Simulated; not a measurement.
Below is a relaxed structure of Al6CoRu5. The cell was found from a structure generator's guess, not taken from experiment.

Theory: DFT PBE, scalar-relativistic, plane waves, PAW. Cutoff 420 eV, Γ-centred mesh, Gaussian smearing, no spin polarisation.

```cif
data_structure
_symmetry_space_group_name_H-M 'P 1'
_symmetry_Int_Tables_number 1
_cell_length_a 4.2135
_cell_length_b 4.2135
_cell_length_c 8.9681
_cell_angle_alpha 90.000
_cell_angle_beta 90.000
_cell_angle_gamma 90.000
_cell_volume 159.22
loop_
_atom_site_label
_atom_site_type_symbol
_atom_site_fract_x
_atom_site_fract_y
_atom_site_fract_z
_atom_site_occupancy
Al1 Al 0.00000 0.50000 0.83713 1
Al2 Al 0.00000 0.50000 0.16287 1
Al3 Al 0.00000 0.50000 0.50000 1
Al4 Al 0.50000 0.00000 0.83713 1
Al5 Al 0.50000 0.00000 0.16287 1
Al6 Al 0.50000 0.00000 0.50000 1
Co1 Co 0.00000 0.00000 0.00000 1
Ru1 Ru 0.00000 0.00000 0.33017 1
Ru2 Ru 0.00000 0.00000 0.66983 1
Ru3 Ru 0.50000 0.50000 0.00000 1
Ru4 Ru 0.50000 0.50000 0.33125 1
Ru5 Ru 0.50000 0.50000 0.66875 1
```

The zero of energy is the elements' standard structures at the same level; no fitted shifts are applied.

(1) Find its symmetry and describe it.

(2) What is its formation energy per atom?

(3) Is it a metal?

Results:

(1) P4/mmm (No. 123). Conventional cell: a = 4.214 Å, c = 8.968 Å. Around Al on a site of symmetry 2mm lie 2 Co at 2.56 Å, 6 Ru at 2.56–2.59 Å and 6 Al at 2.92–3.02 Å; Al on a site of symmetry mmm is surrounded by 8 Ru at 2.59–2.60 Å and 6 Al at 2.98–3.02 Å; Co is surrounded by 8 Al at 2.56 Å and 6 Ru at 2.96–2.98 Å; Ru on a site of symmetry 4mm is surrounded by 8 Al at 2.59–2.60 Å, 1 Co at 2.96 Å and 5 Ru at 2.98–3.05 Å; 2 more sites not described.

(2) −0.63 eV/atom. A negative formation energy is needed for stability but isn't enough: competing phases decide.

(3) Yes, bands cross the Fermi level on the 10×10×4 mesh.

The last run used a 10×10×4 mesh (in the run's order of axes) for its 12-atom cell and Gaussian smearing of 0.10 eV. Trial moments died out on the coarse mesh, so the last step has no spin; another magnetic start might hold. A later test with randomly moved atoms came back to the same energy, though modes that don't fit the test's cell weren't probed.

Wall times with 12 atoms in the input, where recorded: PBE single point, 49 s; PBE cell relaxation (2 runs), 2.2 to 2.9 min each. They ran on 4 threads of AMD EPYC (Zen 3). Launch command: `dft run input.yaml --threads 4 --pin off --max-ram 8192MiB --backend cpu --events-out ev --progress --plain --runs-dir out`. The times give a sense of scale, and aren't a controlled comparison. The hosts were shared, and the program was a development build.
